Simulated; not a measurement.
# CdAu, settings compared

The input file (plane waves):

```yaml
crystal:
  lattice:
    - [0.0, 2.552803, 2.552803]
    - [2.552803, 0.0, 2.552803]
    - [2.552803, 2.552803, 0.0]
  atoms:
    - { symbol: Cd, position: [0.0, 0.0, 0.0] }
    - { symbol: Au, position: [0.5, 0.5, 0.5] }
  symmetry: { tolerance: 0.0003 }
kpoints:
  mp_grid: { grid: [6, 6, 6], shift: [0, 0, 0] }
magnetization:
  spin_polarized: false
scf:
  occupations: { method: cold, width: 0.0687 }
hamiltonian:
  pseudopotentials: { kind: paw }
  xc: pbe
basis:
  ecutwfc: 420
output:
  forces: true
  stress: true
  eigenvalues: true
```

Launch command:

```bash
dft run input.yaml --threads 1 --pin off --max-ram 2560MiB --backend cpu --events-out ev --progress --plain --runs-dir out
```

Origin of the cell: a known structure type with other elements, at an estimated volume, so it need not be a known compound.

Output of this run (shortened):

```
Pseudopotentials: kind: paw
Pseudopotential: Cd, paw, valence charge 20, recommended cutoff 420 eV (normal), Cd.paw
Pseudopotential: Au, paw, valence charge 19, recommended cutoff 420 eV (normal), Au.paw
Functional definition: PBE
  exchange = pbe_x(kappa = kappa, mu = beta*pi^2/3)
  correlation = pbe_c(beta = beta)
Crystal: 2 atoms, lattice volume = 33.272 Å³
Basis set: ecut = 420 eV, 645 PW (Γ), exchange–correlation on 50×50×50 points (8 copies of the dense FFT grid, shifted against one another)
Bands: 24, of which v1, the nominal top of the filled ones, is band 20 counted from 1 (19 counted from 0)
Symmetry: 48 space group operations
Space group: Fm-3m (ITA 225), of the structure as read, at distance tolerance 9.6e-4 Å
k-points: 16 of 216
[… 4 lines left out …]
Initial density: superposition of atomic densities (neutral atoms: chi_scale 0, normalization atom), corrected by the library's trained network
Functional: x = pbe(κ = 0.804, μ = 0.219515), c = pbe(β = 0.066725)
SCF iter   1: F=—  HF=-21402.587022 eV  Δρ=1.71e-3  dr2=4.24e-4
SCF iter   2: F=—  HF=-21402.587742 eV  S|Δr|=    0.00e0  Δρ=9.29e-4  dr2=8.22e-5
SCF iter   3: F=—  HF=-21402.587738 eV  S|Δr|=    0.00e0  Δρ=2.24e-4  dr2=7.14e-6
SCF iter   4: F=—  HF=-21402.587741 eV  S|Δr|=    0.00e0  Δρ=4.50e-5  dr2=6.29e-7
SCF iter   5: F=-21402.587741 eV  HF=-21402.587741 eV  S|Δr|=    0.00e0  Δρ=1.00e-5  dr2=2.18e-8
SCF 1 converged in 5 iterations: F = -21402.587741 eV  dr2 = 2.18e-8
SCF converged after 5 iterations
Stability not checked: this state was not tested for a lower state beside it, because cold or Methfessel-Paxton smearing, or corrected tetrahedra, fill the levels in a way that the test cannot read (fill_not_monotonic; […]
Free energy (F): -21402.587741 eV
Harris-Foulkes:  -21402.587741 eV  (|F-HF|=8.40e-9)
Internal energy: -21402.587493 eV  (E = F + TS)
E sigma→0 (E₀):  -21402.587658 eV
Entropy (-TS):   -0.000248 eV (-0.124 meV/atom)
Fermi energy:    20.816669 eV
--- Per-component energies (eV) ---
  E_band       = -499.401488
  E_kinetic    = 1120.722718
  E_local      = -4361.429806  (includes V_loc(G=0)·N_el)
  E_nonlocal   = 104.770554
  E_hartree    = 2019.982864
  E_xc         = -410.157502
  E_vxc        = -504.286316  (∫ρ·V_xc dr)
  E_paw        = -13788.340619  (= ΣΔE_a)
  E_vpaw       = -899.139609  (= ΣTr[D̂ρ^β])
  E_aug_tail   = 0.001403  (compensation charges beyond the density's cutoff)
  E_ewald      = -6088.137106
  E_smearing   = -0.000248  (= −TS)
  Σ components = -21402.587741   (vs F -21402.587741, Δ=0.00e0)
--- Forces (eV/Å), atoms counted from 1 ---
  atom   1  Cd    -0.000000     0.000000     0.000000
  atom   2  Au     0.000000    -0.000000    -0.000000
  max |Σ_I F_I| component: 0.0 eV/Å
--- Stress (GPa, compression-positive) ---
       47.208290       0.000000       0.000000
       -0.000000      47.208290      -0.000000
        0.000000       0.000000      47.208290
  P = ⅓ Tr σ = 47.2083 GPa (472.083 kbar)
```

The same input was run again with these changes:

1. `scf.convergence.dr2_threshold` default → 1.0e-09
2. `basis.ecutrho_ratio` default → 4; `scf.mixing.preconditioner` default → kerker; `hamiltonian.xc` pbe → revpbe
3. `hamiltonian.xc` pbe → lda; `basis.ecutwfc` 420 → "58.8 Ry"
4. `kpoints.mp_grid.shift` [0, 0, 0] → [0.5, 0.5, 0.5]; `scf.occupations.width` 0.0687 → default; `scf.occupations.method` cold → tetrahedron_uncorrected

```
 run        end  SCF iterations  P (GPa)  max force component (eV/Å)  moment (μB)  ΔE(σ→0) (meV/atom)
base  converged               5    47.21                       0.000            –                   0
   1  converged               6    47.21                       0.000            –                0.00
   2  converged               6    50.26                       0.000            –                   –
   3  converged               7    33.27                       0.000            –                   –
   4  converged               6    47.56                       0.000            –               95.11
```

Energies are compared only where functional, datasets, charge and starting cell are the same.

Caveats of the base run: no moments, though an odd count or open d shells may carry them; no spin-orbit coupling, though heavy elements are present; the given cell is far from equilibrium, with atoms too close or a volume far off; the k mesh is coarse if the cell is a metal.

Run 2: forces of this functional can be a tenth off on datasets made under PBE.
Run 4: the k mesh keeps only part of the crystal's symmetry.

The base run took 2.1 s of wall time on 1 CPU thread(s) of a shared host, from the program's own first density.
